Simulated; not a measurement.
A plane-wave DFT run (scalar-relativistic PAW potentials unless the input names others): input and command.

```yaml
crystal:
  lattice:
    - [5.4745241922, 0.0, 0.0]
    - [-2.7372620961, 4.7410770241, 0.0]
    - [0.0, 0.0, 4.7374244972]
  atoms:
    - { symbol: Ti, position: [0.5, 0.0, 0.0] }
    - { symbol: Ti, position: [0.5, 0.5, 0.0] }
    - { symbol: Ti, position: [0.0, 0.5, 0.0] }
    - { symbol: Al, position: [0.0, 0.0, 0.0] }
    - { symbol: Al, position: [0.3333333333, 0.6666666667, 0.5] }
    - { symbol: Al, position: [0.6666666667, 0.3333333333, 0.5] }
basis:
  ecutwfc: 420
kpoints:
  mp_grid: { grid: [12, 12, 8] }
hamiltonian:
  xc: pbe
scf:
  occupations: { method: gaussian, width: 0.1 }
  max_iter: 75
output:
  forces: true
  eigenvalues: true
  stress: true
relax:
  adjacent_minimum: "off"
  f_tol: 0.01
  max_steps: 80
  cell: { stress_tol: 0.05 }
  max_displacement: 5.0
```

```bash
dft run input.yaml --threads 1 --pin off --max-ram 2560MiB --backend cpu --events-out ev --progress --plain --runs-dir out
```

Abridged log:
```
The last accepted step is kept in <dir> (removed where the run ends without a failure and the disk answers)
Pseudopotentials: kind: paw
Pseudopotential: Ti, paw, valence charge 12, recommended cutoff 420 eV (normal)
Pseudopotential: Al, paw, valence charge 3, recommended cutoff 420 eV (normal)
Functional definition: PBE
Crystal: 6 atoms, lattice volume = 122.961 Å³
Basis set: ecut = 420 eV, 2385 PW (Γ), exchange–correlation on 80×80×64 points (8 copies of the dense FFT grid, shifted against one another)
Bands: 29, of which v1, the nominal top of the filled ones, is band 23 counted from 1 (22 counted from 0)
Symmetry: 24 space group operations
Space group: P6/mmm (ITA 191), of the structure as read, at distance tolerance 5.0e-5 Å
k-points: 95 of 1152
Initial density: superposition of atomic densities (neutral atoms: chi_scale 0, normalization atom), corrected by the library's trained network
Initial wavefunctions: pseudopotential atomic-orbital guess
Functional: x = pbe(κ = 0.804, μ = 0.21951497), c = pbe(β = 0.06672455)
SCF iter   1: F=—  HF=-9110.517979 eV  |F-HF|=—  |Δ(HF+E_count)|=         —  Δρ=6.05e-3  dr2=3.79e-2  ethr=1.77e-3  ⟨swp⟩=5.9  Hψ=12128  notcnv=0
SCF iter   2: F=—  HF=-9110.512251 eV  |F-HF|=—  |Δ(HF+E_count)|=   5.73e-3  Δρ=2.90e-3  dr2=1.07e-2  ethr=8.41e-5  ⟨swp⟩=1.3  Hψ=3545  notcnv=0
SCF iter   3: F=—  HF=-9110.510791 eV  |F-HF|=—  |Δ(HF+E_count)|=   1.46e-3  Δρ=5.29e-4  dr2=3.93e-4  ethr=2.39e-5  ⟨swp⟩=2.4  Hψ=3494  notcnv=0
SCF iter   4: F=—  HF=-9110.510791 eV  |F-HF|=—  |Δ(HF+E_count)|=   1.21e-7  Δρ=1.54e-4  dr2=7.25e-5  ethr=8.73e-7  ⟨swp⟩=2.3  Hψ=3763  notcnv=0
SCF iter   5: F=—  HF=-9110.510803 eV  |F-HF|=—  |Δ(HF+E_count)|=   1.20e-5  Δρ=7.41e-5  dr2=1.84e-5  ethr=1.61e-7  ⟨swp⟩=2.2  Hψ=3386  notcnv=0
SCF iter   6: F=—  HF=-9110.510810 eV  |F-HF|=—  |Δ(HF+E_count)|=   6.05e-6  Δρ=3.04e-5  dr2=2.71e-6  ethr=4.10e-8  ⟨swp⟩=2.0  Hψ=3616  notcnv=0
SCF iter   7: F=—  HF=-9110.510811 eV  |F-HF|=—  |Δ(HF+E_count)|=   1.28e-6  Δρ=9.68e-6  dr2=1.52e-7  ethr=6.02e-9  ⟨swp⟩=2.0  Hψ=3672  notcnv=0
SCF iter   8: F=-9110.510811 eV  HF=-9110.510811 eV  |F-HF|=6.13e-10  |Δ(HF+E_count)|=   8.52e-8  Δρ=2.36e-6  dr2=1.42e-8  ethr=2.22e-10  ⟨swp⟩=7.2  Hψ=9951  notcnv=0
SCF 1 converged in 8 iterations: F = -9110.510811 eV  dr2 = 1.42e-8
relax step   1: F+E_penalty+E_count = -9110.51081091 eV  Δ(F+E_penalty+E_count) = +0.000e0 eV  max|allowed force component| = 1.850e-17 eV/Å  Δτ_max = 0.0000 Å  P = +0.078 GPa  Ω = 122.961 Å³  (8 SCF iters, dr2 threshold 1.00e-7 eV, accepted)
Crystal: 6 atoms, lattice volume = 123.211 Å³
Initial density: handed on by an earlier stage of this run
Initial wavefunctions: those handed on with the density
   ...
SCF iter   1: F=—  HF=-9110.511113 eV  |F-HF|=—  |Δ(HF+E_count)|=         —  Δρ=1.73e-5  dr2=1.55e-8  ethr=3.57e-7  ⟨swp⟩=3.4  Hψ=18916  notcnv=0
SCF iter   2: F=—  HF=-9110.511127 eV  |F-HF|=—  |Δ(HF+E_count)|=   1.40e-5  Δρ=8.73e-6  dr2=4.07e-9  ethr=3.44e-11  ⟨swp⟩=3.4  Hψ=6094  notcnv=0
SCF iter   3: F=—  HF=-9110.511128 eV  |F-HF|=—  |Δ(HF+E_count)|=   7.72e-7  Δρ=3.88e-6  dr2=8.03e-10  ethr=9.04e-12  ⟨swp⟩=1.3  Hψ=2818  notcnv=0
SCF iter   4: F=-9110.511128 eV  HF=-9110.511128 eV  |F-HF|=9.82e-11  |Δ(HF+E_count)|=   1.90e-7  Δρ=1.53e-7  dr2=4.68e-11  ethr=1.78e-12  ⟨swp⟩=2.0  Hψ=3631  notcnv=0
SCF iter   5: F=-9110.511128 eV  HF=-9110.511128 eV  |F-HF|=3.46e-11  |Δ(HF+E_count)|=  7.82e-11  Δρ=8.10e-8  dr2=1.64e-11  ethr=1.00e-12  ⟨swp⟩=1.5  Hψ=2817  notcnv=0
SCF iter   6: F=-9110.511128 eV  HF=-9110.511128 eV  |F-HF|=1.82e-12  |Δ(HF+E_count)|=  3.46e-11  Δρ=2.52e-8  dr2=1.41e-12  ethr=1.00e-12  ⟨swp⟩=1.4  Hψ=2796  notcnv=0
SCF iter   7: F=-9110.511128 eV  HF=-9110.511128 eV  |F-HF|=5.46e-12  |Δ(HF+E_count)|=  3.64e-12  Δρ=1.33e-8  dr2=2.40e-13  ethr=1.00e-12  ⟨swp⟩=1.0  Hψ=2755  notcnv=0
SCF iter   8: F=-9110.511128 eV  HF=-9110.511128 eV  |F-HF|=3.64e-12  |Δ(HF+E_count)|=    0.00e0  Δρ=6.45e-9  dr2=5.27e-14  ethr=1.00e-12  ⟨swp⟩=2.1  Hψ=6484  notcnv=0
SCF 4 converged in 8 iterations: F = -9110.511128 eV  dr2 = 5.27e-14
SCF converged after 8 iterations
Free energy (F): -9110.511128 eV
Harris-Foulkes:  -9110.511128 eV  (|F-HF|=3.64e-12)
Internal energy: -9110.470907 eV  (E = F + TS)
E sigma→0 (E₀):  -9110.491018 eV
Entropy (-TS):   -0.040221 eV (-6.704 meV/atom)
Fermi energy:    7.783934 eV
--- Forces (eV/Å), atoms counted from 1 ---
  atom   1  Ti     0.00000000     0.00000000     0.00000000
  atom   2  Ti     0.00000000     0.00000000     0.00000000
  atom   3  Ti     0.00000000     0.00000000     0.00000000
  atom   4  Al     0.00000000     0.00000000     0.00000000
  atom   5  Al     0.00000000     0.00000000     0.00000000
  atom   6  Al     0.00000000     0.00000000     0.00000000
--- Stress (GPa, compression-positive) ---
        0.008597       0.000000       0.000000
        0.000000       0.008597       0.000000
        0.000000       0.000000       0.003418
  P = ⅓ Tr σ = 0.0069 GPa (0.069 kbar)
--- Relaxed structure (3 steps of the walk, 3 accepted, 1 SCFs on fresh bases) ---
  F+E_penalty+E_count = -9110.51112809 eV   max|allowed force component| = 4.626e-18 eV/Å   (the final SCF, on the basis selected at the relaxed cell)
  cell:  # Å, volume = 123.0614 Å³
    - [5.46955757, 0.0, 0.0]
    - [-2.73477878, 4.73677580, 0.0]
    - [0.0, 0.0, 4.74992646]
  atoms:
    - { symbol: Ti, position: [0.5, 0.0, 0.0] }
    - { symbol: Ti, position: [0.5, 0.5, 0.0] }
    - { symbol: Ti, position: [0.0, 0.5, 0.0] }
    - { symbol: Al, position: [0.0, 0.0, 0.0] }
    - { symbol: Al, position: [0.33333333, 0.66666666, 0.49999999] }
    - { symbol: Al, position: [0.66666666, 0.33333333, 0.49999999] }
```

One setting here is unusual or wrong in general: relaxation steps far too long (relax.max_displacement: not typed → 5.0). For this cell it did little harm to the result: the run converged in 28 SCF iterations over all its steps (reference: 28) with an energy at zero smearing within 0.01 meV/atom of the reference's, a relaxed volume of 20.51 Å³/atom, pressure 0.01 GPa, largest force 0.000 eV/Å, no gap on the mesh. A reference run from the same start on usual settings converged, and the end of its own relaxation has a relaxed volume of 20.51 Å³/atom, pressure 0.01 GPa, largest force 0.000 eV/Å, no gap on the mesh.

The run took 41 s on 1 thread of Intel(R) Xeon(R) 6975P-C (Granite Rapids), with other jobs on the host, peak memory 0.61 GiB.